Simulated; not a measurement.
# 5 guesses for HfTi2Ge3 and where they end

Level of theory: DFT PBE, scalar-relativistic, plane waves, PAW. All cells share a 420 eV cutoff and Γ-centred k meshes spaced about 0.3 Å⁻¹ or finer (0.25 for metals, 2π included). No spin polarisation in the final relaxations.

Each guess was relaxed in cell and atoms at zero pressure, within the symmetry of its start. Temperature and zero-point effects are left out. Coordination counts Ge atoms around Hf and Ti (those within 1.25 times the shortest such distance or 1.15 times the sum of covalent radii; a plus sign parts nearer from farther groups).

```tsv
guess	made from	start group	V start (Å³/atom)	end group	V end (Å³/atom)	coordination at the end	gap on mesh (eV)	E over the lowest end (meV/atom)
1	Hf2GaSb3 type	P-4m2	15.8	?	?	?	?	?
2	a cell proposed by chemical analogy	Cmcm	16.8	Cmcm	17.0	Hf 7, Ti 5+2	0	5
3	Ba2H3I type	P-3m1	17.9	P-3m1	18.4	Hf 6, Ti 6	0	83
4	a cell proposed by chemical analogy	Immm	16.8	Immm	18.4	Hf 6, Ti 6	0	92
5	a cell proposed by chemical analogy	Cmcm	16.8	Cmcm	17.0	Hf 5+2, Ti 7	0	0
```

Guess 1 as it starts:

```xyz
6
Lattice="3.4955 0.0000 0.0000 0.0000 3.4955 0.0000 0.0000 0.0000 7.7649" Properties=species:S:1:pos:R:3 pbc="T T T"
Hf    1.7477    1.7477    0.0000
Ti    1.7477    0.0000    5.7451
Ti    0.0000    1.7477    2.0199
Ge    1.7477    0.0000    2.9782
Ge    0.0000    1.7477    4.7868
Ge    0.0000    0.0000    0.0000
```

Q: Predict the end of this guess and its energy over the lowest end.

A: It ends in space group P-4m2 (No. 115), with a = 3.739 Å, c = 7.531 Å, 17.5 Å³/atom and no gap. It lies 84 meV/atom over the lowest end, within the noise of guess 3 and below guess 4. Counting Ge atoms around Hf and Ti, this end has Hf 4+4, Ti 5 and the lowest (guess 5) has Hf 5+2, Ti 7. The lowest (guess 5) holds Ge–Ge chains (shortest 2.56 Å); in this end the shortest Ge–Ge distance is 2.88 Å, near bonding range too.

```
CELL_PARAMETERS angstrom
3.73890 0.00000 0.00000
0.00000 3.73890 0.00000
0.00000 0.00000 7.53103
ATOMIC_POSITIONS crystal
Hf 0.50000 0.50000 0.00000
Ti 0.50000 0.00000 0.63637
Ti 0.00000 0.50000 0.36363
Ge 0.50000 0.00000 0.29177
Ge 0.00000 0.50000 0.70823
Ge 0.00000 0.00000 0.00000
```

The zero of energy is the elements' standard structures at the same level; no fitted shifts are applied.

Q: Is the lowest end bound against the elements?

A: Yes: its formation energy is −0.59 eV/atom. It lies below the elements, which doesn't yet make it stable against other compounds or structures.

For metals, differences of a few meV/atom aren't resolved. These runs have no spin–orbit coupling, which can matter for Hf. Cells relaxed within their symmetry can be saddle points. A lower structure may well exist outside this small set. Some candidate types were left out of the draw beforehand, so a known form may be missing.

Time and hardware: 10 of the runs behind this (PBE cell relaxation; inputs of 6 to 12 atoms) needed 50 s to 6.6 min of wall time each (median 2.2 min), on one thread of Intel Xeon Platinum 8375C (Ice Lake). Launch command: `dft run input.yaml --threads 1 --pin off --max-ram 2560MiB --backend cpu --events-out ev --progress --plain --runs-dir out`. The hosts were shared, so the times are rough. The program was a development build.
